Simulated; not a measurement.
Relaxed free-standing sheet of EuGe$_{2}$:

```yaml
crystal:
  lattice:
    - [4.05393, 0.00000, 0.00000]
    - [-2.02697, 3.51081, 0.00000]
    - [0.00000, 0.00000, 30.00000]
  periodic: [true, true, false]
  atoms:
    - { symbol: Eu, position: [0.00000, 0.00000, 0.57792] }
    - { symbol: Ge, position: [0.33333, 0.66667, 0.51116] }
    - { symbol: Ge, position: [0.66667, 0.33333, 0.47759] }
```

These are results of DFT PBE+U+D3(BJ), scalar-relativistic, plane waves, PAW, not measurements. Cutoff 420 eV; k points 12×12×1 on the computed 3-atom cell (Γ-centred); Gaussian smearing, width 0.02 eV; U_eff Eu 6.00 eV on the f shells (Löwdin-orthogonalised atomic orbitals); collinear spin with starting moments 7.6 0.0 0.0 μB. No periodic images along c.

```yaml
Band_gap_on_the_sampled_k_points: 0.22 eV
Least_direct_gap: 0.26 eV
Ionisation_potential_from_the_Kohn-Sham_band_edge: 2.88 eV (top face), 4.78 eV (bottom face)
Electron_affinity_from_the_Kohn-Sham_band_edge: 2.66 eV (top face), 4.57 eV (bottom face)
Nature_of_the_gap: between opposite spins; within one spin it is 0.37 eV (up) and 0.50 eV (down) at most
Moment: 7.00 μB per cell
Bader_charges_e: Eu1 0.74, Ge2 -0.78, Ge3 0.03
```

The state reached may not be the lowest one. Spin-orbit coupling is left out, which matters for the bands of heavy elements. The sheet is a generated trial structure of the MX2ene type, which may not exist. Gaps are read on the k points sampled, so a band crossing between them can be missed.

Run time: the PBE+U+D3(BJ) single point behind this (3 atoms in its input) took 48 s on 4 threads of Intel Xeon 6975P-C (Granite Rapids), with a peak memory of 1.9 GiB. Launch command: `dft run input.yaml --threads 4 --pin off --max-ram 10240MiB --backend cpu --events-out ev --progress --plain --runs-dir out`. The host was shared, so the time is rough. The program was a development build.
